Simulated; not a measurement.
The guess for MgSi4N2 was made by a generator: random cell by space group and Wyckoff sites (Immm, No. 71). Lengths were set from tabulated atomic sizes, so they are only a guess.

```
Mg Si N
1.0
    -2.65992    2.76223    3.61749
     2.65992   -2.76223    3.61749
     2.65992    2.76223   -3.61749
Mg Si N
1 4 2
Cartesian
  0.0000 0.0000 0.0000
  2.6599 1.7006 1.2747
  0.0000 1.0616 2.3428
  0.0000 1.0616 4.8922
  2.6599 1.7006 -1.2747
  0.0000 1.8945 3.6175
  2.6599 0.8677 0.0000
```

Computed with DFT PBE, scalar-relativistic, plane waves, PAW. Cutoff 420 eV, Gaussian smearing, Γ-centred meshes. Cell and atoms relax first on a coarse mesh, the cell is then made exact in the group found at 0.06 to 0.08 Å, and last on a converged mesh; the steps can't lower the symmetry of their start. No spin polarisation.

A guess keeps its type if space group and coordination stay and the shape of the cell changes little (axis ratios within about 15 %, angles within 6°); the volume may change.

**Question.** Does this structure survive the relaxation?

**Answer.** It doesn't keep its type. The symmetry stays Immm (No. 71). The volume per atom shrinks by 0.7 %, from 15.2 to 15.1 Å³. The shortest distance goes from 1.52 Å (Si–N) to 1.75 Å (Si–N). Counting neighbours within 15 % of an atom's shortest distance, the start has Mg 8, N 3, Si 1 and the end Mg 4, N 2, Si 1. In detail, at the end Mg is surrounded by 4 N at 2.26 Å; Si has 1 N at 1.75 Å and 3 Si at 2.37–2.41 Å; N has 2 Si at 1.75 Å and 2 Mg at 2.26 Å.

```cif
data_structure
_symmetry_space_group_name_H-M 'Immm'
_symmetry_Int_Tables_number 71
_cell_length_a 3.5619
_cell_length_b 6.5959
_cell_length_c 8.9900
_cell_angle_alpha 90.000
_cell_angle_beta 90.000
_cell_angle_gamma 90.000
_cell_volume 211.21
loop_
_atom_site_label
_atom_site_type_symbol
_atom_site_symmetry_multiplicity
_atom_site_Wyckoff_symbol
_atom_site_fract_x
_atom_site_fract_y
_atom_site_fract_z
_atom_site_occupancy
Mg1 Mg 2 a 0.00000 0.00000 0.00000 1
Si1 Si 8 l 0.50000 0.31721 0.17817 1
N1 N 4 h 0.50000 0.78869 0.00000 1
```

The last run used a 10×10×10 mesh for its 7-atom cell and Gaussian smearing of 0.10 eV. A later test with randomly moved atoms came back to the same energy, though modes that don't fit the test's cell weren't probed.

Wall-clock times with 7 atoms in the input, where recorded: PBE single point (2 runs), 31 to 32 s each; PBE cell relaxation (2 runs), 55 s to 2.4 min each. They ran on one thread of Arm Neoverse V1. Launch command: `dft run input.yaml --threads 1 --pin off --max-ram 2560MiB --backend cpu --events-out ev --progress --plain --runs-dir out`. This isn't a like-for-like benchmark. The hosts were shared with other jobs. The program was a development build.
